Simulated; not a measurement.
# YSi: a closer look at a trial structure

Aim: for this structure of YSi, compute bands, density of states and charges.

Computed with an electronic-structure code (DFT PBE, scalar-relativistic, plane waves, PAW, unless a step's input says otherwise).

## Step 1: The starting structure

Symmetry: Fd-3m, No. 227, cubic system. Conventional cell: a = 6.992 Å, b = 6.992 Å, c = 6.992 Å, α = 90.00°, β = 90.00°, γ = 90.00°. Y (site symmetry -43m) has 4 Y at 3.03 Å and 4 Si at 3.03 Å as nearest neighbours. Around Si (site symmetry -43m) lie 4 Y at 3.03 Å and 4 Si at 3.03 Å.

Structure file:

```cif
data_structure
_symmetry_space_group_name_H-M 'P 1'
_symmetry_Int_Tables_number 1
_cell_length_a 4.9441
_cell_length_b 4.9441
_cell_length_c 4.9441
_cell_angle_alpha 60.000
_cell_angle_beta 60.000
_cell_angle_gamma 60.000
_cell_volume 85.46
loop_
_atom_site_label
_atom_site_type_symbol
_atom_site_fract_x
_atom_site_fract_y
_atom_site_fract_z
_atom_site_occupancy
Y1 Y 0.75000 0.75000 0.75000 1
Y2 Y 0.50000 0.50000 0.50000 1
Si1 Si 0.25000 0.25000 0.25000 1
Si2 Si 0.00000 0.00000 0.00000 1
```

The cell was relaxed beforehand at this level, from a generated guess; it needn't be the stable form of this composition. At a tolerance of 0.05 Å it has space group Fd-3m (No. 227); it has 21.36 Å³/atom, an uncorrected energy of +0.13 eV/atom over the elements.

## Step 2: Electronic structure at the relaxed geometry

The input, input.yaml:

```yaml
crystal:
  lattice:
    - [0.0, 3.4959860819, 3.4959860819]
    - [3.4959860819, 0.0, 3.4959860819]
    - [3.4959860819, 3.4959860819, 0.0]
  atoms:
    - { symbol: "Y", position: [0.75, 0.75, 0.75] }
    - { symbol: "Y", position: [0.5, 0.5, 0.5] }
    - { symbol: Si, position: [0.25, 0.25, 0.25] }
    - { symbol: Si, position: [0.0, 0.0, 0.0] }
basis:
  ecutwfc: 420
kpoints:
  mp_grid: { grid: [12, 12, 12] }
  band_path:
    path:
      - [[0.0, 0.0, 0.0], [0.5, 0.0, 0.5], [0.625, 0.25, 0.625]]
      - [[0.375, 0.375, 0.75], [0.0, 0.0, 0.0], [0.5, 0.5, 0.5], [0.5, 0.25, 0.75], [0.5, 0.0, 0.5]]
    npoints: 14
hamiltonian:
  xc: pbe
scf:
  occupations: { method: gaussian, width: 0.1 }
  n_extra_bands: 10
output:
  forces: true
  stress: true
  eigenvalues: true
  populations: true
  dos: { projected: true, de: 0.02, nscf_kmesh: { grid: [15, 15, 15] } }
  bader: true
```

Started as:

```
dft run input.yaml --threads 1 --pin off --max-ram 2048MiB --backend cpu --events-out ev --progress --plain --runs-dir out
```

The program printed, shortened:

```text
Warning: RAYON_NUM_THREADS=1 ignored (pool sized by the plan → 1); use --threads N
scf.n_extra_bands = 10 over 15 filled bands (N_el = 30.0): the run solves 25 bands
[...]
Pseudopotentials: kind: paw
Pseudopotential: Y, paw, valence charge 11, recommended cutoff 420 eV (normal), Y.paw
Pseudopotential: Si, paw, valence charge 4, recommended cutoff 420 eV (normal), Si.paw
Functional definition: PBE
[...]
Crystal: 4 atoms, lattice volume = 85.455 Å³
Basis set: ecut = 420 eV, 1687 PW (Γ), exchange–correlation on 72×72×72 points (8 copies of the dense FFT grid, shifted against one another)
Bands: 25, of which v1, the nominal top of the filled ones, is band 15 counted from 1 (14 counted from 0)
Symmetry: 48 space group operations
Space group: Fd-3m (ITA 227), of the structure as read, at distance tolerance 4.4e-5 Å
k-points: 72 of 1728
[...]
SCF iter   1: F=—  HF=-8968.453446 eV  |F-HF|=—  |Δ(HF+E_count)|=         —  Δρ=3.00e-3  dr2=1.47e-2  ethr=1.77e-3  ⟨swp⟩=5.5  Hψ=8561  notcnv=0  defer=21
[...]
SCF iter   6: F=-8968.450106 eV  HF=-8968.450106 eV  |F-HF|=1.40e-9  |Δ(HF+E_count)|=   8.89e-9  Δρ=1.63e-6  dr2=2.88e-9  ethr=2.44e-10  ⟨swp⟩=6.2  Hψ=7470  notcnv=0
[...]
NSCF: frozen V_eff on 86 k-points
NSCF: frozen V_eff on 120 k-points
SCF converged after 6 iterations
Free energy (F): -8968.450106 eV
[...]
E sigma→0 (E₀):  -8968.443327 eV
Entropy (-TS):   -0.013557 eV (-3.389 meV/atom)
Fermi energy:    10.780385 eV
[...]
--- Forces (eV/Å), atoms counted from 1 ---
  atom   1  Y      0.00000000     0.00000000    -0.00000000
  atom   2  Y      0.00000000    -0.00000000    -0.00000000
  atom   3  Si     0.00000000    -0.00000000     0.00000000
  atom   4  Si     0.00000000     0.00000000    -0.00000000
[...]
--- Stress (GPa, compression-positive) ---
       -0.002893       0.000000      -0.000000
        0.000000      -0.002893       0.000000
        0.000000       0.000000      -0.002893
  P = ⅓ Tr σ = -0.0029 GPa (-0.029 kbar)
--- Band table (eV; the first three rows and the last of 72) ---
  k-point 0: bands = ["-31.8401", "-31.5333", "-12.1082", "-12.1082", "-12.1082", "-11.4842", "-11.4842", "-11.4842", "1.1038", "7.2834", "8.5180", "8.5180", "8.5180", "9.7326", "9.7326", "9.7326", "9.9437", "9.9437", "13.8741", "14.0113", "14.0113", "14.0113", "16.2454", "16.2454", "18.3584"]
[...]
--- Löwdin populations: 4 sites ---
  site symbol       q [e]
     0      Y     10.8212
     1      Y     10.8212
     2     Si      4.1038
     3     Si      4.1038
  spilling = 0.005000 (of n_electrons = 30.000000)
--- Bader charges: 4 sites ---
  site symbol  charge [e]  shift [e]
     0      Y      1.0996     0.0000
     1      Y      1.0996     0.0000
     2     Si     -1.0996     0.0000
     3     Si     -1.0996     0.0000
  estimated error of the sums over rays = 6.9e-4 e
```

Run time: 26 s. Hardware: 1 thread of Intel Xeon 6975P-C (Granite Rapids), shared host; peak memory 0.48 GiB.

Site by site:

```tsv
atom	Löwdin electrons	Bader charge (e)	Bader volume (Å³)
Y1	10.82	+1.10	17.8
Y2	10.82	+1.10	17.8
Si3	4.10	-1.10	25.0
Si4	4.10	-1.10	25.0
```

From bands.tsv, the levels nearest the Fermi level at the path's corners, in eV from the Fermi level:

```
point  band 12  band 13  band 14  band 15  band 16  band 17  band 18  band 19
    Γ    -2.26    -2.26    -1.05    -1.05    -1.05    -0.84    -0.84     3.09
    X    -2.73    -1.85    -1.85     0.94     0.94     1.60     1.60     2.08
    U    -2.99    -1.26    -0.44     0.27     0.43     1.02     1.06     2.48
    K    -2.99    -1.26    -0.44     0.27     0.43     1.02     1.06     2.48
    Γ    -2.26    -2.26    -1.05    -1.05    -1.05    -0.84    -0.84     3.09
    L    -3.20    -2.15    -0.57    -0.57     0.46     1.60     1.60     3.37
    W    -3.44    -0.75    -0.75     0.29     0.29     1.07     1.07     2.46
    X    -2.73    -1.85    -1.85     0.94     0.94     1.60     1.60     2.08
```

States per cell in windows of 1 eV, from dos.tsv and pdos.tsv (zero at the Fermi level):

| from | to | total | Y 5s | Y 4d | Si 3s | Si 3p |
| --- | --- | --- | --- | --- | --- | --- |
| -8 | -7 | 0.94 | 0.02 | 0.22 | 0.55 | 0.13 |
| -7 | -6 | 1.18 | 0.04 | 0.27 | 0.63 | 0.22 |
| -6 | -5 | 0.35 | 0.01 | 0.07 | 0.20 | 0.07 |
| -5 | -4 | 0.10 | 0.00 | 0.02 | 0.06 | 0.02 |
| -4 | -3 | 2.94 | 0.23 | 0.73 | 0.05 | 1.85 |
| -3 | -2 | 1.18 | 0.03 | 0.33 | 0.03 | 0.77 |
| -2 | -1 | 1.89 | 0.18 | 0.67 | 0.26 | 0.72 |
| -1 | 0 | 3.97 | 0.19 | 2.17 | 0.16 | 1.32 |
| 0 | 1 | 3.15 | 0.12 | 2.16 | 0.13 | 0.60 |
| 1 | 2 | 3.17 | 0.04 | 2.41 | 0.18 | 0.32 |
| 2 | 3 | 2.64 | 0.11 | 1.51 | 0.28 | 0.55 |
| 3 | 4 | 4.30 | 0.13 | 2.38 | 0.17 | 1.32 |

The solved bands begin to run out at 4.9 eV, so nothing above is shown.

A further 17 or so states lie below the table's range.

## Step 3: The same system, input altered

The input, input.yaml:

```yaml
crystal:
  lattice:
    - [0.0, 3.4959860819, 3.4959860819]
    - [3.4959860819, 0.0, 3.4959860819]
    - [3.4959860819, 3.4959860819, 0.0]
  atoms:
    - { symbol: "Y", position: [0.75, 0.75, 0.75] }
    - { symbol: "Y", position: [0.5, 0.5, 0.5] }
    - { symbol: Si, position: [0.25, 0.25, 0.25] }
    - { symbol: Si, position: [0.0, 0.0, 0.0] }
basis:
  ecutwfc: 420
kpoints:
  mp_grid: { grid: [12, 12, 12] }
hamiltonian:
  xc: pbe
scf:
  occupations: { method: gaussian, width: 0.1 }
  max_iter: 75
output:
  forces: true
  eigenvalues: true
  stress: true
magnetization:
  spin_polarized: [1, 2]
```

Started as:

```
dft run input.yaml --threads 1 --pin off --max-ram 2048MiB --backend cpu --events-out ev --progress --plain --runs-dir out
```

The program printed:

```text
Error: YAML parse error: error: line 25 column 19: expected string scalar
  --> <input>:25:19
   |
23 |   stress: true
24 | magnetization:
25 |   spin_polarized: [1, 2]
   |                   ^ expected string scalar
```

Wall time 0.02 s (1 thread of Intel Xeon 6975P-C (Granite Rapids), shared host); peak memory 0.028 GiB.

## Step 4: Diagnosis

The run ended at the input check. It says: «line 25 column 19: expected string scalar»

In the input, magnetization.spin_polarized is [1, 2]. The parser can't turn the typed value into what the key holds.

Remedy: delete magnetization.spin_polarized (the default then holds).

## Step 5: What came out

```
                 quantity                 value
                      gap          none (metal)
states at the Fermi level  2.36 per eV per cell
            Bader charges   Y +1.10, Si -1.10 e
```

What this shows: There is no gap at this level. Of the projected weight within 0.25 eV of the Fermi level, the largest part is Y 4d (64 %) and Si 3p (27 %). Charge transfer between the atoms is strong (Bader charges up to 1.1 e).
